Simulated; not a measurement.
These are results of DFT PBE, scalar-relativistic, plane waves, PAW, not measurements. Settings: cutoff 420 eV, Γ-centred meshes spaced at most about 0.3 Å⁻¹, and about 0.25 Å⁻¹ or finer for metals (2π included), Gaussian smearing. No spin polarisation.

These are static total energies at zero pressure.

Problem. Which of these relaxed structures of Zr4ScCu is the lowest in energy?
A.

```xyz
12
Lattice="5.6054 0.0000 0.0000 0.0000 3.2557 0.0000 -0.0193 0.0000 14.3811" Properties=species:S:1:pos:R:3 pbc="T T T"
Zr    3.1284    0.8139    4.4273
Zr    0.4981    2.4418    4.6112
Zr    3.2951    0.8139   12.6100
Zr    0.4565    2.4418   12.1536
Zr    2.2910    2.4418    1.7711
Zr    5.1296    0.8139    2.2275
Zr    2.4577    2.4418    9.9539
Zr    5.0879    0.8139    9.7699
Sc    1.4174    0.8139    7.2099
Sc    4.1686    2.4418    7.1712
Cu    0.9626    0.8139   14.2833
Cu    4.6235    2.4418    0.0978
```

B.

```xyz
6
Lattice="5.0287 0.0000 0.0000 -2.5144 4.3550 0.0000 0.0000 0.0000 5.8205" Properties=species:S:1:pos:R:3 pbc="T T T"
Zr    0.0000    2.9033    4.3459
Zr    0.0000    2.9033    1.4746
Zr    2.5144    1.4517    1.4746
Zr    2.5144    1.4517    4.3459
Sc    0.0000    0.0000    0.0000
Cu    0.0000    0.0000    2.9102
```

C.

```xyz
6
Lattice="3.2264 0.0000 0.0000 -1.6132 2.7942 0.0000 0.0000 0.0000 14.5933" Properties=species:S:1:pos:R:3 pbc="T T T"
Zr    1.6132    0.9314   11.9153
Zr    1.6132    0.9314    5.1847
Zr    0.0000    1.8628    9.4086
Zr    0.0000    1.8628    2.6780
Sc    0.0000    0.0000    0.0000
Cu    0.0000    0.0000    7.2967
```

Solution. A. The next of these, C, lies 24 meV/atom higher. Forms: A P2_1/m; C P-3m1; B P6/mmm. Counting all near atoms (those within 1.25 times the shortest distance at each site; a plus sign parts nearer from farther groups; a slash parts the counts of unlike sites): A has Zr 12/3+9, Sc 12, Cu 8; C has Zr 12/3+9, Sc 12, Cu 6+6; B has Zr 11, Sc 2+12, Cu 2+12. Origin: A, invented, then shaken at random and relaxed again; B and C, invented. Even the lowest of the cells shown lies +0.04 eV/atom against the elements.

For metals, differences of a few meV/atom aren't resolved. Cells relaxed within their symmetry can be saddle points. Some types were kept out of the candidates beforehand, so the set may lack a known form.
